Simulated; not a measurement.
# Relaxing lead (dhcp)

Level of theory: DFT, RPBE, plane waves (420 eV) with PAW, scalar-relativistic. (PAW data from PBE, frozen cores regenerated.)

k-point mesh 10×10×3, Fermi-Dirac smearing 0.1 eV, no spin polarisation. Cell and atoms relax.

Starting structure:

```yaml
crystal:
  lattice:
    - [3.5005272341, 0.0, 0.0]
    - [-1.7502636171, 3.0315455114, 0.0]
    - [0.0, 0.0, 11.4327219467]
  atoms:
    - { symbol: Pb, position: [0.0, 0.0, 0.0] }
    - { symbol: Pb, position: [0.0, 0.0, 0.5] }
    - { symbol: Pb, position: [0.3333333333, 0.6666666667, 0.25] }
    - { symbol: Pb, position: [0.6666666667, 0.3333333333, 0.75] }
hamiltonian:
  xc: rpbe
  pseudopotentials:
    kind: paw
    paw:
      Pb: "pseudopotentials/Pb.paw"
basis:
  ecutwfc: 420
  fft_grid_basis: typed
kpoints:
  mp_grid: { grid: [10, 10, 3], shift: [0, 0, 0] }
magnetization:
  spin_polarized: false
scf:
  occupations: { method: fermi_dirac, width: 0.1 }
relax:
  max_steps: 60
  f_tol: 0.01
  cell: {}
```

**Question.** What cell does the relaxation end in?

**Answer.** P6_3/mmc with a = 3.621 Å, c = 11.699 Å (c/a = 3.231); 33.21 Å³ per atom against 30.33 at the start (9.5 %).

**Question.** How much energy does the relaxation gain?

**Answer.** 32.1 meV per atom.

Time and hardware: the RPBE relaxation behind this (4 atoms in its input) took 14 s (wall time) on 2 threads of Arm Neoverse V1. Launch command: `dft run input.yaml --threads 2 --pin off --max-ram 5120MiB --backend cpu --events-out ev --progress --plain --runs-dir out`. The host was shared, and the program was a development build.
